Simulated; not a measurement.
**An added B started as a split pair with an O atom in spinel ZnAl2O4, 57 atoms, charge 0**

All numbers below come from DFT, PBEsol, PAW, plane waves.

Command:

```sh
dft run in.yaml --threads 8 --pin off --max-ram 13300MiB --runs-dir r --events-out ev --progress --plain
```

The input less its lattice and atoms (starting moments on atoms near the defect: 1 μB in all):

```yaml
crystal:
  symmetry: { detect: false }
kpoints:
  mp_grid: { grid: [1, 1, 1], shift: [0.25, 0.25, 0.25] }
hamiltonian:
  xc: pbesol
magnetization:
  spin_polarized: true
scf:
  occupations: { method: fermi_dirac, width: 0.01 }
relax:
  f_tol: 0.03
  max_steps: 80
  escape_saddle: false
  adjacent_minimum: "off"
output:
  forces: true
  eigenvalues: true
  populations: true
  write_density: true
  write_potential: true
  elf: true
  volumetric_format: npy
```

Start:

```xyz
57
Lattice="8.0908 0.0000 0.0000 0.0000 8.0908 0.0000 0.0000 0.0000 8.0908" Properties=species:S:1:pos:R:3 pbc="T T T"
Zn    7.0779    3.0591    3.0522
Zn    3.0320    7.0719    3.0205
Zn    3.0245    3.0273    7.0672
Zn    1.0031    1.0097    1.0071
Zn    7.0831    7.0689    7.0883
Zn    5.0684    5.0304    0.9947
Zn    5.0459    1.0095    5.0790
Zn    1.0100    5.0042    5.0711
Al    4.0620    0.0018    8.0880
Al    6.0405    2.0266    8.0730
Al    6.0439    8.0728    2.0171
Al    8.0460    4.0660    8.0812
Al    2.0153    6.0388    8.0717
Al    0.0010    0.0042    4.0638
Al    4.0473    4.0497    4.0408
Al    2.0355    2.0336    4.0519
Al    1.9952    4.0273    2.0383
Al    4.0347    2.0278    2.0275
Al    6.0688    6.0939    4.0251
Al    1.9957    8.0898    6.0408
Al    6.0546    4.0361    6.0559
Al    8.0860    6.0278    2.0473
Al    8.0855    2.0507    6.1023
Al    4.0521    6.0795    6.0499
O     4.1718    0.1068    1.9412
O     5.9572    1.8877    1.9247
O     4.1488    1.8997    0.0907
O     5.9616    0.0998    0.1339
O     0.0761    4.1801    1.9204
O     1.9270    5.9703    1.9076
O     0.1031    5.9700    0.0948
O     1.8949    4.1647    0.1377
O     0.0908    0.0763    5.9770
O     1.8790    1.9060    5.9094
O     0.1117    1.8988    4.1646
O     1.9309    0.1122    4.1477
O     2.1542    2.1534    2.1770
O     3.3242    3.3801    2.1217
O     3.9590    2.1406    3.9254
O     2.1413    3.9099    3.9528
O     4.1688    4.1390    5.9702
O     5.9659    5.9658    5.9680
O     4.1864    5.9280    4.1786
O     5.9328    4.1771    4.1878
O     6.2020    6.1827    2.1568
O     7.9521    8.0020    2.1253
O     8.0051    6.1709    3.9208
O     6.1867    8.0175    3.9243
O     6.2068    2.1248    6.1986
O     7.9535    3.9274    6.1984
O     7.9698    2.1472    7.9594
O     6.1981    3.9446    7.9737
O     2.1177    6.1802    6.1788
O     3.9346    8.0097    6.1905
O     3.9359    6.2044    7.9992
O     2.1762    7.9758    7.9386
B     4.5450    4.4692    2.1212
```

Steps:

```csv
step,energy less the first (eV),largest force component (eV/Å)
start,0.000,22.797
1,-6.887,11.102
2,-10.456,6.563
3,-11.776,4.062
4,-12.557,2.631
5,-13.013,0.632
6,-13.048,0.072
7,-13.049,0.041
8,-13.050,0.008
```

A structure on the way, about -12.56 eV from the start:

```
Zn Al O B
1.0
     8.09081    0.00000    0.00000
     0.00000    8.09081    0.00000
     0.00000    0.00000    8.09081
Zn Al O B
8 16 32 1
Direct
  0.86677 0.37290 0.37937
  0.37195 0.86728 0.37875
  0.37358 0.37376 0.88254
  0.11959 0.11944 0.11954
  0.87760 0.87743 0.87591
  0.66250 0.66019 0.11038
  0.62286 0.12784 0.62576
  0.12842 0.62303 0.62559
  0.50109 0.99562 0.99688
  0.74669 0.24896 0.99975
  0.75410 0.00567 0.25478
  0.99541 0.50133 0.99618
  0.24895 0.74649 0.00028
  0.00178 0.00243 0.50366
  0.50264 0.50242 0.51466
  0.24821 0.24852 0.50346
  0.22679 0.48501 0.24759
  0.48522 0.22774 0.24768
  0.75303 0.75365 0.50455
  0.25023 0.99931 0.75184
  0.75243 0.50069 0.75183
  0.00507 0.75382 0.25560
  0.99937 0.25106 0.75229
  0.50112 0.75251 0.75225
  0.51348 0.00344 0.23802
  0.72746 0.23712 0.23613
  0.51321 0.22266 0.00758
  0.73821 0.01195 0.01786
  0.00277 0.51376 0.23783
  0.23622 0.72795 0.23652
  0.01163 0.73849 0.01771
  0.22186 0.51346 0.00738
  0.01544 0.01524 0.73931
  0.23648 0.23658 0.73802
  0.01184 0.23775 0.51807
  0.23775 0.01205 0.51823
  0.24784 0.24792 0.27267
  0.43305 0.43595 0.19528
  0.48487 0.26620 0.48157
  0.26619 0.48469 0.48177
  0.51416 0.51366 0.74403
  0.73780 0.73810 0.74091
  0.51703 0.74206 0.52389
  0.74265 0.51738 0.52441
  0.77907 0.77958 0.27221
  0.99054 0.99127 0.26961
  0.99061 0.76614 0.49135
  0.76597 0.99061 0.49145
  0.76311 0.26381 0.76535
  0.98739 0.48561 0.76245
  0.98296 0.26361 0.98672
  0.76678 0.48650 0.98098
  0.26421 0.76274 0.76554
  0.48579 0.98734 0.76280
  0.48708 0.76607 0.98214
  0.26393 0.98279 0.98687
  0.54236 0.54086 0.25196
```

End:

```xyz
57
Lattice="8.0908 0.0000 0.0000 0.0000 8.0908 0.0000 0.0000 0.0000 8.0908" Properties=species:S:1:pos:R:3 pbc="T T T"
Zn    7.0044    3.0293    3.0659
Zn    3.0285    7.0052    3.0659
Zn    3.0193    3.0201    7.1526
Zn    0.9817    0.9824    0.9704
Zn    7.1080    7.1088    7.0798
Zn    5.3703    5.3708    0.8204
Zn    5.0374    1.0209    5.0656
Zn    1.0202    5.0382    5.0656
Al    4.0441    8.0447    8.0781
Al    6.0365    1.9941    8.0847
Al    6.1033    0.0380    2.0645
Al    8.0440    4.0448    8.0780
Al    1.9933    6.0373    8.0847
Al    0.0157    0.0164    4.0703
Al    4.0550    4.0558    4.1995
Al    2.0062    2.0070    4.0687
Al    1.8608    3.9523    2.0000
Al    3.9515    1.8616    1.9999
Al    6.0863    6.0870    4.0886
Al    2.0276    8.0865    6.0787
Al    6.0917    4.0470    6.0933
Al    0.0372    6.1041    2.0644
Al    8.0858    2.0283    6.0787
Al    4.0463    6.0925    6.0933
O     4.1522    0.0337    1.9237
O     5.8897    1.9149    1.9124
O     4.1492    1.7736    0.0513
O     5.9735    0.0809    0.1498
O     0.0329    4.1530    1.9237
O     1.9141    5.8905    1.9124
O     0.0801    5.9743    0.1498
O     1.7728    4.1500    0.0513
O     0.1256    0.1264    5.9732
O     1.9117    1.9124    5.9692
O     0.0989    1.9234    4.1797
O     1.9226    0.0997    4.1797
O     2.0471    2.0479    2.1825
O     3.6259    3.6267    1.3942
O     3.9179    2.1360    3.9003
O     2.1353    3.9187    3.9003
O     4.1542    4.1550    6.0295
O     5.9656    5.9664    6.0129
O     4.1814    6.0209    4.2645
O     6.0202    4.1822    4.2645
O     6.2974    6.2982    2.1994
O     8.0204    8.0212    2.1778
O     8.0090    6.1992    3.9739
O     6.1985    8.0098    3.9739
O     6.1707    2.1269    6.1901
O     7.9829    3.9255    6.1819
O     7.9424    2.1217    7.9865
O     6.1868    3.9225    7.9507
O     2.1262    6.1714    6.1902
O     3.9248    7.9836    6.1819
O     3.9218    6.1875    7.9507
O     2.1210    7.9431    7.9865
B     4.3594    4.3599    2.1916
```

Self-consistency was reached.

Time: 32 s of wall time on 8 threads of an EPYC 9R45 processor, on a host shared with other runs; peak host memory 1.7 GiB.

(1) How much energy did the relaxation gain, and which atom moved most?

The moment started at 1 μB and ended at 1.0 μB; no other spin state is shown. The one k point has no symmetry partners, which can distort the end along one axis.

## Answers

(1) 13.05 eV in 8 steps, from a start with small random displacements (neighbours that lie too close to an added atom are first pushed off); atom 38 (O) moved 0.83 Å, the median atom 0.05 Å (drift of the whole cell removed).
